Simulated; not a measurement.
All numbers below come from DFT PBE, scalar-relativistic, plane waves, PAW. Settings: cutoff 420 eV, Γ-centred meshes spaced at most about 0.3 Å⁻¹ (2π included), Gaussian smearing. No spin polarisation in the final relaxations.

All energies are static (0 K, no zero-point motion).

Two forms of SiO2 were relaxed alike.

A.

```
CELL_PARAMETERS angstrom
5.10579 0.00000 0.00000
-2.55290 4.42174 0.00000
0.00000 0.00000 5.58505
ATOMIC_POSITIONS crystal
Si 0.00000 0.50000 0.33333
Si 0.50000 0.50000 0.66667
Si 0.50000 0.00000 0.00000
O 0.79194 0.58388 0.50000
O 0.20806 0.41612 0.50000
O 0.79194 0.20806 0.16667
O 0.20806 0.79194 0.16667
O 0.41612 0.20806 0.83333
O 0.58388 0.79194 0.83333
```

B.

```
CELL_PARAMETERS angstrom
5.02339 0.00000 0.00000
-2.51170 4.35039 0.00000
0.00000 0.00000 5.51094
ATOMIC_POSITIONS crystal
Si 0.00000 0.47703 0.16667
Si 0.52297 0.52297 0.50000
Si 0.47703 0.00000 0.83333
O 0.84068 0.58563 0.37162
O 0.25505 0.41437 0.29504
O 0.74495 0.15932 0.03829
O 0.15932 0.74495 0.96171
O 0.41437 0.25505 0.70496
O 0.58563 0.84068 0.62838
```

Question: Which would you expect to be lower, and how large is the difference?

Answer: B is lower, by 3 meV/atom. A has space group P6_422 (No. 181), 14.0 Å³/atom and a gap of 5.55 eV on its mesh; B has the quartz type, space group P3_121 (No. 152), 13.4 Å³/atom and a gap of 5.68 eV. Counting O atoms around Si (those within 1.25 times the shortest such distance or 1.15 times the sum of covalent radii), A and B both have Si 4. The denser one is the lower, and pressure would at first widen the difference. Both come from invented guesses. The part of the Crystallography Open Database at hand lists SiO2 in space groups No. 1, 3, 5, 6, 7 and others; sharing a group (P3_121) doesn't make a cell the listed structure.

Kohn–Sham gaps at this level usually fall short of measured ones. Cells relaxed within their symmetry can be saddle points. The P3_121 cell of SiO2 came from shaking the P6_422 one.

Time and hardware: of two of the runs behind this (PBE cell relaxation; inputs of 9 atoms), the shorter took 14 s of wall time and the longer 94 s, on one thread of Intel Xeon Platinum 8223CL (Skylake/Cascade Lake). Launch command: `dft run input.yaml --threads 1 --pin off --max-ram 2560MiB --backend cpu --events-out ev --progress --plain --runs-dir out`. The hosts were shared with other jobs. The program was a development build.
